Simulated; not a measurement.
# Surface bands of Si(111)-(1x1)-Bi, H3 site, H below

Which states of Si(111)-(1x1)-Bi, H3 site, H below live at the surface?

Method: plane-wave DFT, PBEsol, built-in PAW, in the first sound run; inputs show where later runs differ.

### Step 1. The structure

The cell holds 12 atoms: 1 H, 10 Si and 1 Bi. Its edges and angles: a = 3.840 Å, b = 3.840 Å, c = 34.324 Å, α = 90.0°, β = 90.0°, γ = 120.0°. Vacuum lies along c.

### Step 2. Relaxing the slab

The structure is relaxed first, because levels and dipoles at a surface follow the positions of the outer atoms.

File input.yaml:

```yaml
crystal:
  lattice:
    - [3.83958982, 0.0, 0.0]
    - [-1.91979491, 3.32518233, 0.0]
    - [0.0, 0.0, 34.3238008372]
  atoms:
    - { symbol: H, position: [0.0, 0.0, 0.2622087234] }
    - { symbol: Si, position: [0.0, 0.0, 0.3059101773] }
    - { symbol: Si, position: [0.66666667, 0.33333333, 0.3287442741] }
    - { symbol: Si, position: [0.66666667, 0.33333333, 0.3972465645] }
    - { symbol: Si, position: [0.33333333, 0.66666667, 0.4200806612] }
    - { symbol: Si, position: [0.33333333, 0.66666667, 0.4885829516] }
    - { symbol: Si, position: [0.0, 0.0, 0.5114170484] }
    - { symbol: Si, position: [0.0, 0.0, 0.5799193388] }
    - { symbol: Si, position: [0.66666667, 0.33333333, 0.6027534355] }
    - { symbol: Si, position: [0.66666667, 0.33333333, 0.6712557259] }
    - { symbol: Si, position: [0.33333333, 0.66666667, 0.6940898227] }
    - { symbol: Bi, position: [0.0, 0.0, 0.7377912766] }
kpoints:
  mp_grid: { grid: [12, 12, 1] }
hamiltonian:
  xc: pbesol
scf:
  occupations: { method: fermi_dirac, width: 0.1 }
  convergence: { dr2_threshold: 1.0e-08 }
efield:
  axis: 3
  dipole_correction: true
  ramp_position: 0.97
  ramp_width: 0.06
relax:
  f_tol: 0.01
  max_steps: 60
  constraints: [{ sites: [1, 2, 3, 4] }]
output:
  write_potential: true
  write_density: true
  volumetric_format: npy
```

On the command line:

```
$ dft run input.yaml --threads 4 --pin off --max-ram 6144MiB --backend cpu --events-out ev --progress --plain --runs-dir out
```

Numbers of over 12 decimals in the logs are rounded to 6 here.

Output:

```text
Engine: dft, aarch64-unknown-linux-gnu
Pseudopotentials: kind: paw
Pseudopotential: H, paw, valence charge 1, recommended cutoff 420 eV (normal), H.paw
Pseudopotential: Si, paw, valence charge 4, recommended cutoff 420 eV (normal), Si.paw
Pseudopotential: Bi, paw, valence charge 15, recommended cutoff 420 eV (normal), Bi.paw
Functional definition: PBEsol
  exchange = pbesol_x
  correlation = pbesol_c
Crystal: 12 atoms, lattice volume = 438.224 Å³
Basis set: ecut = 420 eV, 8539 PW (Γ), exchange–correlation on 54×54×480 points (8 copies of the dense FFT grid, shifted against one another)
Bands: 40, of which v1, the nominal top of the filled ones, is band 28 counted from 1 (27 counted from 0)
Symmetry: 6 space group operations
Space group: P3m1 (ITA 156), of the structure as read, at distance tolerance 7.6e-5 Å
k-points: 19 of 144 (time reversal used)
Non-local potential: H, projectors of the file, l = 0: 2, l = 1: 1
Non-local potential: Si, projectors of the file, l = 0: 2, l = 1: 2, l = 2: 2
Non-local potential: Bi, projectors of the file, l = 0: 2, l = 1: 2, l = 2: 2, l = 3: 2
PAW form: soft (Blöchl's): semilocal exchange-correlation on the pseudo side does not see the compensation charge
PAW frozen core: Si, regenerated for the run's functional, and the local potential with it (the file was generated under x = pbe(κ = 0.804, μ = 0.219515), c = pbe(β = 0.066725))
PAW frozen core: Bi, regenerated for the run's functional, and the local potential with it (the file was generated under x = pbe(κ = 0.804, μ = 0.219515), c = pbe(β = 0.066725))
PAW one-centre angular grid: H, 110 points (default); XC on 64 Gauss nodes
PAW one-centre angular grid: Si, 110 points (default); XC on 64 Gauss nodes
PAW one-centre angular grid: Bi, 590 points (default); XC on 64 Gauss nodes
Initial density: superposition of atomic densities (neutral atoms: chi_scale 0, normalization atom), corrected by the library's trained network
Initial wavefunctions: pseudopotential atomic-orbital guess
Functional: x = pbesol(κ = 0.804, μ = 0.123457), c = pbesol(β = 0.046)
SCF iter   1: F=—  HF=-18470.535575 eV  |F-HF|=—  |Δ(HF+E_count)|=         —  Δρ=3.10e-3  dr2=3.11e-1  ethr=1.77e-3  p=0.018 e·Å  D=7.58e-3 V/Å  ΔV_dip=-0.26 eV  dr2_dipole=2.43e-2  V_vac-E_F(+/−)=3.66/3.92 eV  ⟨swp⟩=10.7  Hψ=4767  notcnv=0  defer=1
efield: sawtooth ramp at fractional position 0.9700 (set: `efield.ramp_position`, or a place that a band, a saddle search or an elastic batch's reference lends), width 0.0600; the density the first Hamiltonian is built on has a dipole p = 0.018 e·Å; the dipole correction subtracts the counter field D = 7.58e-3 V/Å, which shifts the + side's vacuum level by -0.26 eV against the − side's; the planar-averaged density in the ramp window peaks in size at 2.3e-6 e/Å³
preconditioner: auto → LDOS  [insulator: Δε(μ)=0.232 eV  Ē_g=7.943 eV  σ=0.100 eV  W_gap=0.52  n_scr=50 (ndim 8)  ℏωp=12.0 eV  f_vac=0.441  D(μ)=1.37/eV (n_scr^D=8)  ε∞_Penn≈3.3  β→1.0]
SCF iter   2: F=—  HF=-18470.613870 eV  |F-HF|=—  |Δ(HF+E_count)|=   7.83e-2  Δρ=3.83e-3  dr2=9.23e-1  ethr=5.55e-4  p=0.092 e·Å  D=3.78e-2 V/Å  ΔV_dip=-1.30 eV  dr2_dipole=2.74e-1  V_vac-E_F(+/−)=4.29/5.59 eV  ⟨swp⟩=4.3  Hψ=1912  notcnv=0  defer=17  recentre
SCF iter   3: F=—  HF=-18470.505609 eV  |F-HF|=—  |Δ(HF+E_count)|=   1.08e-1  Δρ=1.29e-3  dr2=6.02e-2  ethr=5.55e-4  p=0.009 e·Å  D=3.75e-3 V/Å  ΔV_dip=-0.13 eV  dr2_dipole=9.60e-3  V_vac-E_F(+/−)=4.00/4.13 eV  ⟨swp⟩=3.7  Hψ=1892  notcnv=0  defer=19
SCF iter   4: F=—  HF=-18470.498806 eV  |F-HF|=—  |Δ(HF+E_count)|=   6.80e-3  Δρ=3.74e-4  dr2=5.93e-3  ethr=1.08e-4  p=0.018 e·Å  D=7.31e-3 V/Å  ΔV_dip=-0.25 eV  dr2_dipole=6.71e-4  V_vac-E_F(+/−)=4.20/4.45 eV  ⟨swp⟩=1.8  Hψ=984  notcnv=0  defer=18
SCF iter   5: F=—  HF=-18470.498203 eV  |F-HF|=—  |Δ(HF+E_count)|=   6.03e-4  Δρ=1.81e-4  dr2=6.60e-4  ethr=1.06e-5  p=0.015 e·Å  D=6.17e-3 V/Å  ΔV_dip=-0.21 eV  dr2_dipole=5.52e-5  V_vac-E_F(+/−)=4.24/4.45 eV  ⟨swp⟩=2.0  Hψ=1009  notcnv=0  defer=19
SCF iter   6: F=—  HF=-18470.498152 eV  |F-HF|=—  |Δ(HF+E_count)|=   5.03e-5  Δρ=8.05e-5  dr2=5.08e-5  ethr=1.18e-6  p=0.014 e·Å  D=5.83e-3 V/Å  ΔV_dip=-0.20 eV  dr2_dipole=1.04e-6  V_vac-E_F(+/−)=4.27/4.47 eV  ⟨swp⟩=2.1  Hψ=1135  notcnv=0  defer=19
SCF iter   7: F=—  HF=-18470.498259 eV  |F-HF|=—  |Δ(HF+E_count)|=   1.07e-4  Δρ=2.70e-5  dr2=7.43e-6  ethr=9.07e-8  p=0.014 e·Å  D=5.59e-3 V/Å  ΔV_dip=-0.19 eV  dr2_dipole=6.17e-7  V_vac-E_F(+/−)=4.28/4.47 eV  ⟨swp⟩=2.1  Hψ=1090  notcnv=0  defer=19
SCF iter   8: F=—  HF=-18470.498307 eV  |F-HF|=—  |Δ(HF+E_count)|=   4.76e-5  Δρ=8.69e-6  dr2=9.97e-7  ethr=1.33e-8  p=0.013 e·Å  D=5.51e-3 V/Å  ΔV_dip=-0.19 eV  dr2_dipole=5.91e-7  V_vac-E_F(+/−)=4.28/4.47 eV  ⟨swp⟩=2.3  Hψ=1094  notcnv=0  defer=20
SCF iter   9: F=—  HF=-18470.498307 eV  |F-HF|=—  |Δ(HF+E_count)|=   3.84e-7  Δρ=2.69e-6  dr2=1.47e-7  ethr=1.78e-9  p=0.013 e·Å  D=5.47e-3 V/Å  ΔV_dip=-0.19 eV  dr2_dipole=8.37e-8  V_vac-E_F(+/−)=4.28/4.47 eV  ⟨swp⟩=2.4  Hψ=1192  notcnv=0  defer=20
SCF iter  10: F=—  HF=-18470.498307 eV  |F-HF|=—  |Δ(HF+E_count)|=   1.33e-7  Δρ=7.10e-7  dr2=1.25e-8  ethr=2.63e-10  p=0.013 e·Å  D=5.47e-3 V/Å  ΔV_dip=-0.19 eV  dr2_dipole=1.01e-8  V_vac-E_F(+/−)=4.28/4.47 eV  ⟨swp⟩=2.6  Hψ=1166  notcnv=0  defer=20
SCF iter  11: F=-18470.498307 eV  HF=-18470.498307 eV  |F-HF|=3.28e-9  |Δ(HF+E_count)|=   6.14e-9  Δρ=2.38e-7  dr2=4.96e-10  ethr=1.79e-11  p=0.013 e·Å  D=5.46e-3 V/Å  ΔV_dip=-0.19 eV  dr2_dipole=1.67e-10  V_vac-E_F(+/−)=4.28/4.47 eV  ⟨swp⟩=9.9  Hψ=5119  notcnv=0
SCF 1 converged in 11 iterations: F = -18470.498307 eV  dr2 = 4.96e-10
  greatest PAW one-centre occupation: 0.988 electrons in one spin orbital (limit 2), on the Bi atom at site 11 (counted from 0), in its partial waves of l = 2
relax step   1: F+E_penalty+E_count = -18470.49830719 eV  Δ(F+E_penalty+E_count) = +0.000e0 eV  max|allowed force component| = 2.564e0 eV/Å  Δτ_max = 0.0000 Å  (11 SCF iters, accepted)
Initial density: handed on by an earlier stage of this run
Initial wavefunctions: those handed on with the density
iter 1 solved again at ethr=1.89e-4 eV; its pass at ethr=3.10e-3 eV (dr2=1.06e-1 eV) is discarded
SCF iter   1: F=—  HF=-18471.026782 eV  |F-HF|=—  |Δ(HF+E_count)|=         —  Δρ=3.03e-3  dr2=1.06e-1  ethr=1.89e-4  p=0.013 e·Å  D=5.46e-3 V/Å  ΔV_dip=-0.19 eV  dr2_dipole=1.04e-2  V_vac-E_F(+/−)=4.30/4.49 eV  ⟨swp⟩=1.8  Hψ=3678  notcnv=0  defer=20
[...]
SCF 3 converged in 9 iterations: F = -18471.266482 eV  dr2 = 9.86e-9
relax step   3: F+E_penalty+E_count = -18471.26648220 eV  Δ(F+E_penalty+E_count) = -2.566e-1 eV  max|allowed force component| = 6.623e-1 eV/Å  Δτ_max = 0.2000 Å  (9 SCF iters, accepted)
[...]
relax step   4: F+E_penalty+E_count = -18471.34121814 eV  Δ(F+E_penalty+E_count) = -7.474e-2 eV  max|allowed force component| = 1.591e-1 eV/Å  Δτ_max = 0.1946 Å  (10 SCF iters, accepted)
[...]
relax step   5: F+E_penalty+E_count = -18471.35524207 eV  Δ(F+E_penalty+E_count) = -1.402e-2 eV  max|allowed force component| = 6.553e-2 eV/Å  Δτ_max = 0.1365 Å  (10 SCF iters, accepted)
[...]
relax step   6: F+E_penalty+E_count = -18471.35594911 eV  Δ(F+E_penalty+E_count) = -7.070e-4 eV  max|allowed force component| = 1.295e-2 eV/Å  Δτ_max = 0.0194 Å  (8 SCF iters, accepted)
SCF iter   1: F=—  HF=-18471.355797 eV  |F-HF|=—  |Δ(HF+E_count)|=         —  Δρ=2.23e-5  dr2=6.83e-6  ethr=4.13e-8  p=0.009 e·Å  D=3.61e-3 V/Å  ΔV_dip=-0.12 eV  dr2_dipole=1.29e-6  V_vac-E_F(+/−)=4.45/4.58 eV  ⟨swp⟩=2.9  Hψ=1539  notcnv=0  defer=24
efield: sawtooth ramp at fractional position 0.9700 (set: `efield.ramp_position`, or a place that a band, a saddle search or an elastic batch's reference lends), width 0.0600; the density the first Hamiltonian is built on has a dipole p = 0.009 e·Å; the dipole correction subtracts the counter field D = 3.61e-3 V/Å, which shifts the + side's vacuum level by -0.12 eV against the − side's; the planar-averaged density in the ramp window peaks in size at 2.6e-6 e/Å³
preconditioner: auto → LDOS  [metal: Δε(μ)=0.072 eV  Ē_g=7.770 eV  σ=0.100 eV  W_gap=0.18  n_scr=50 (ndim 8)  ℏωp=12.0 eV  f_vac=0.417  D(μ)=2.10/eV (n_scr^D=10)  β→1.0]
SCF iter   2: F=—  HF=-18471.355959 eV  |F-HF|=—  |Δ(HF+E_count)|=   1.63e-4  Δρ=9.11e-6  dr2=2.02e-6  ethr=1.22e-8  p=0.009 e·Å  D=3.59e-3 V/Å  ΔV_dip=-0.12 eV  dr2_dipole=1.58e-8  V_vac-E_F(+/−)=4.45/4.58 eV  ⟨swp⟩=2.5  Hψ=1353  notcnv=0  defer=24
SCF iter   3: F=—  HF=-18471.355959 eV  |F-HF|=—  |Δ(HF+E_count)|=   8.59e-8  Δρ=6.25e-6  dr2=2.15e-6  ethr=3.60e-9  p=0.009 e·Å  D=3.64e-3 V/Å  ΔV_dip=-0.13 eV  dr2_dipole=1.27e-7  V_vac-E_F(+/−)=4.45/4.58 eV  ⟨swp⟩=2.5  Hψ=1219  notcnv=0  defer=24
SCF iter   4: F=—  HF=-18471.355959 eV  |F-HF|=—  |Δ(HF+E_count)|=   2.60e-7  Δρ=2.59e-6  dr2=1.80e-7  ethr=3.60e-9  p=0.009 e·Å  D=3.61e-3 V/Å  ΔV_dip=-0.12 eV  dr2_dipole=1.22e-9  V_vac-E_F(+/−)=4.45/4.58 eV  ⟨swp⟩=1.8  Hψ=787  notcnv=0  defer=24
SCF iter   5: F=—  HF=-18471.355959 eV  |F-HF|=—  |Δ(HF+E_count)|=   1.08e-8  Δρ=1.16e-6  dr2=5.24e-8  ethr=3.22e-10  p=0.009 e·Å  D=3.61e-3 V/Å  ΔV_dip=-0.12 eV  dr2_dipole=4.08e-10  V_vac-E_F(+/−)=4.46/4.58 eV  ⟨swp⟩=2.1  Hψ=1001  notcnv=0  defer=24
SCF iter   6: F=-18471.355959 eV  HF=-18471.355959 eV  |F-HF|=2.79e-9  |Δ(HF+E_count)|=   5.74e-9  Δρ=4.71e-7  dr2=2.41e-9  ethr=1.79e-11  p=0.009 e·Å  D=3.61e-3 V/Å  ΔV_dip=-0.12 eV  dr2_dipole=1.57e-10  V_vac-E_F(+/−)=4.46/4.58 eV  ⟨swp⟩=8.5  Hψ=5360  notcnv=0
SCF 7 converged in 6 iterations: F = -18471.355959 eV  dr2 = 2.41e-9
relax step   7: F+E_penalty+E_count = -18471.35595891 eV  Δ(F+E_penalty+E_count) = -9.805e-6 eV  max|allowed force component| = 6.481e-4 eV/Å  Δτ_max = 0.0014 Å  (6 SCF iters, accepted)
NSCF: frozen V_eff on 19 k-points
the band table was solved once a step of the walk had ended and its energy, with any forces and stress, was formed, with the checks that follow a solve (4071 applications of the Hamiltonian). They found nothing against the state; the energy, forces and stress were not computed again (output.eigenvalues in the input reference)
WARN: The output density's exchange-correlation potential varies sharply where the density is thin. Do not read a vacuum level from v_tot or v_xc, or from such a field of the output density. On a cell that repeats whose density bears no net charge and no dipole along the vacuum's axis use v_es (v_loc + v_h of the components); under efield.dipole_correction with no amplitude use v_es + v_field, which holds any externa [...]
SCF converged after 6 iterations
Free energy (F): -18471.355959 eV
Harris-Foulkes:  -18471.355959 eV  (|F-HF|=2.79e-9)
Internal energy: -18471.289834 eV  (E = F + TS)
E sigma→0 (E₀):  -18471.322897 eV
Entropy (-TS):   -0.066124 eV (-5.510 meV/atom)
Fermi energy:    1.542584 eV
Dipole field:    D = 0.003618 V/Å  (p = 0.008762 e·Å, saw-weighted, corrected)
Work function:   Φ+ = 4.4548 eV   Φ− = 4.5790 eV
Levels:          The Fermi level and band energies are counted from a zero that moves with the ramp; work functions are not
--- Per-component energies (eV) ---
  E_band       = -374.698600
  E_kinetic    = 714.808911
  E_local      = -26437.854580  (includes V_loc(G=0)·N_el)
  E_nonlocal   = 823.028450
  E_hartree    = 12729.359416
  E_xc         = -703.400104
  E_vxc        = -620.583653  (∫ρ·V_xc dr)
  E_paw        = -15499.089613  (= ΣΔE_a)
  E_vpaw       = -312.361792  (= ΣTr[D̂ρ^β])
  E_aug_tail   = -0.001582  (compensation charges beyond the density's cutoff)
  E_efield     = 0.000016  (sawtooth field / dipole correction)
  E_vefield    = -0.456318  (∫n·V_field dr)
  E_ewald      = 9901.453893
  E_core_change = 0.405359  (= ΣΔE_core)
  E_smearing   = -0.066124  (= −TS)
  E_closure    = 0.000000  (closes the sum)
  Σ components = -18471.355959   (vs F -18471.355959, Δ=0.00e0)
--- Forces (eV/Å), atoms counted from 1 ---
  atom   1  H      0.00000000     0.00000000    -0.00002363
  atom   2  Si     0.00000000    -0.00000000     0.16580477
  atom   3  Si     0.00000000     0.00000000    -0.13128325
  atom   4  Si     0.00000000    -0.00000000    -0.06011845
  atom   5  Si     0.00000000     0.00000000     0.02600280
  atom   6  Si     0.00000000    -0.00000000    -0.00020934
  atom   7  Si     0.00000000     0.00000000     0.00025573
  atom   8  Si     0.00000000    -0.00000000    -0.00022199
  atom   9  Si     0.00000000     0.00000000    -0.00050173
  atom  10  Si     0.00000000    -0.00000000     0.00064815
  atom  11  Si     0.00000000     0.00000000    -0.00036919
  atom  12  Bi     0.00000000     0.00000000     0.00000052
  max |Σ_I F_I| component: 1.56e-5 eV/Å
--- Band table (eV; the first three rows and the last of 19) ---
  k-point 0: bands = [... 24 lower, 1.2211, 1.4665, 1.4665, 3.1034, 3.2995, 3.3503, 3.3503, 3.4857, ... 8 higher]
  k-point 1: bands = [... 24 lower, 1.0436, 1.0808, 1.3583, 2.5100, 3.4597, 3.6108, 3.7706, 3.8591, ... 8 higher]
  k-point 2: bands = [... 24 lower, 0.7405, 0.8466, 1.0724, 1.5003, 3.3218, 3.4907, 3.5657, 3.8150, ... 8 higher]
  k-point 18: bands = [... 24 lower, -0.9057, -0.8943, -0.8437, 0.2217, 1.7703, 2.5751, 3.5751, 3.6222, ... 8 higher]
--- Relaxed structure (7 steps of the walk, 7 accepted, 0 SCFs on fresh bases) ---
  F+E_penalty+E_count = -18471.35595891 eV   max|allowed force component| = 6.481e-4 eV/Å
  atoms:
    - { symbol: H, position: [-2.983595137278469e-17, 9.171457715789025e-18, 0.261998] }
    - { symbol: Si, position: [-2.9554548432830617e-17, 9.251858555775899e-18, 0.3059101773] }
    - { symbol: Si, position: [0.666667, 0.333333, 0.3287442741] }
    - { symbol: Si, position: [0.666667, 0.333333, 0.3972465645] }
    - { symbol: Si, position: [0.333333, 0.666667, 0.4200806612] }
    - { symbol: Si, position: [0.333333, 0.666667, 0.488598] }
    - { symbol: Si, position: [-2.939806843654196e-17, 9.296567126144087e-18, 0.511534] }
    - { symbol: Si, position: [-2.93681526277159e-17, 9.30511450009439e-18, 0.580059] }
    - { symbol: Si, position: [0.666667, 0.333333, 0.602953] }
    - { symbol: Si, position: [0.666667, 0.333333, 0.671458] }
    - { symbol: Si, position: [0.333333, 0.666667, 0.698468] }
    - { symbol: Bi, position: [-5.384763906940022e-19, 1.7542164853529215e-17, 0.759493] }
```

Run time: 1.9 min. Hardware: 4 threads of Arm Neoverse N1, shared host; peak memory 0.94 GiB.

The steps of the relaxation:

```tsv
step	energy less that of the first step (eV)	largest force component (eV/Å)
1	0.0000	2.5644
2	-0.5115	1.4880
3	-0.7682	0.6623
4	-0.8429	0.1591
5	-0.8569	0.0655
6	-0.8576	0.0129
7	-0.8577	0.0006
```

Forces are held to the 6 operations that the run works with; a distortion that breaks them can't arise in this run.

The atoms that moved most (Å):

```tsv
atom	dx	dy	dz	length
Bi12	0.000	0.000	0.745	0.745
Si11	0.000	0.000	0.150	0.150
H1	0.000	0.000	-0.007	0.007
Si10	0.000	0.000	0.007	0.007
Si9	0.000	0.000	0.007	0.007
```

Numbers from this step:

- energy at zero smearing: -18471.3229 eV
- work function, upper face: 4.455 eV
- work function, lower face: 4.579 eV
- dipole along the normal: 0.008762 e·Å
- step between the vacuum levels: -0.1242 eV

The relaxation took 7 steps and lowered the energy by 0.86 eV; the largest force on the free atoms ends at 6.5e-4 eV/Å.

The work function of the upper face is 4.45 eV.

(Part 1 of 3 ends here.)

[Logs are printed without paths, hosts, clocks, repeated set-up lines and the standing remarks that a program may print on its own settings, such as how far it seeks lower states.]

[Hosts, paths, dates, database ids (printed as entryN), source tags and the programs' standing remarks are cut or masked in the printed files.]

[Maps of the electrostatic potential energy from the program leave out the sawtooth potential of an applied field or a dipole correction, so their vacuum need not be flat; planar profiles and work functions include it.]
